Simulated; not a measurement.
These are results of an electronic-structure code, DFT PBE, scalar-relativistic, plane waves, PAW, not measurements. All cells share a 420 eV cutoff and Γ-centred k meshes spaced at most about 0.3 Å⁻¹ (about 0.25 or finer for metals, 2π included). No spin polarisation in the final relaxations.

All energies are static (0 K, no zero-point motion).

Two relaxed structures of Si:

A. Space group Pmna (No. 53), orthorhombic, a = 7.141 Å, b = 6.228 Å, c = 7.228 Å. Si on a site of symmetry 2 has 1 Si at 2.20 Å and 2 Si at 2.36 Å; Si on a site of symmetry 1 has 4 Si at 2.34–2.42 Å.

B. Space group Fd-3m (No. 227), cubic, a = 7.014 Å. Si has 6 Si at 2.48 Å.

**Question.** Which form is favoured at zero pressure, and by what margin per atom?

**Answer.** A is lower, by 90 meV/atom. A has space group Pmna (No. 53), 26.8 Å³/atom and a gap of 0.26 eV on its mesh; B has space group Fd-3m (No. 227), 21.6 Å³/atom and no gap. Counting all near atoms (those within 1.25 times the shortest such distance or 1.15 times the sum of covalent radii; a slash parts the counts of unlike sites), A has Si 3/4 and B has Si 6. The lower one is the more open, so pressure narrows the difference. Both come from invented guesses. A third cell relaxed alike, in C2/c, lies 143 meV/atom below the lower of the two. The part of the Crystallography Open Database at hand lists Si in space groups No. 64, 74, 164, 191, 194 and others; sharing a group (Fd-3m) doesn't make a cell the listed structure.

Kohn–Sham gaps at this level usually fall short of measured ones. Cells relaxed within their symmetry can be saddle points.

Cost: 3 of the runs behind this (PBE cell relaxation; inputs of 4 to 12 atoms) needed 2.1 to 5 min of wall time each, on one thread of Arm Neoverse V1. Launch command: `dft run input.yaml --threads 1 --pin off --max-ram 2560MiB --backend cpu --events-out ev --progress --plain --runs-dir out`. The hosts were shared, so the times are rough. The program was a development build.
